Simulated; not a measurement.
The calculation used DFT PBE, scalar-relativistic, plane waves, PAW. Settings: cutoff 420 eV, Γ-centred meshes spaced at most about 0.3 Å⁻¹, and about 0.25 Å⁻¹ or finer for metals (2π included), Gaussian smearing. No spin polarisation.

These are static total energies at zero pressure.

Compare these two cells of Cu₄Sn₃, each relaxed at this level.

A. Space group I-43d (No. 220), cubic, a = 7.992 Å. Around Cu lie 3 Sn at 2.68 Å, 3 Sn at 2.86 Å and 3 Cu at 2.91 Å; around Sn lie 4 Cu at 2.68 Å and 4 Cu at 2.86 Å.

B. Space group Cmcm (No. 63), orthorhombic, a = 12.864 Å, b = 7.403 Å, c = 5.306 Å. Cu on a site of symmetry 2/m has 4 Cu at 2.65–2.69 Å, 2 Sn at 2.66 Å and 4 Sn at 2.93 Å; Cu on a site of symmetry 2 has 4 Cu at 2.65–2.74 Å, 4 Sn at 2.72–2.75 Å and 2 Sn at 2.95 Å; Cu on a site of symmetry m2m has 5 Sn at 2.65–2.77 Å and 6 Cu at 2.69–2.74 Å; Sn on a site of symmetry m is surrounded by 3 Cu at 2.67–2.72 Å and 4 Cu at 2.93–2.95 Å; Sn on a site of symmetry m2m has 9 Cu at 2.65–2.77 Å.

Problem. Which is lower in energy, and by how much?

Solution. B is lower, by 109 meV/atom. A has space group I-43d (No. 220), 18.2 Å³/atom and no gap on its mesh; B has space group Cmcm (No. 63), 18.0 Å³/atom and no gap. Counting all near atoms (those within 1.25 times the shortest distance at each site; a slash parts the counts of unlike sites), A has Cu 9, Sn 8 and B has Cu 10/11, Sn 7/9. Both come from invented guesses.

Cells relaxed within their symmetry can be saddle points.
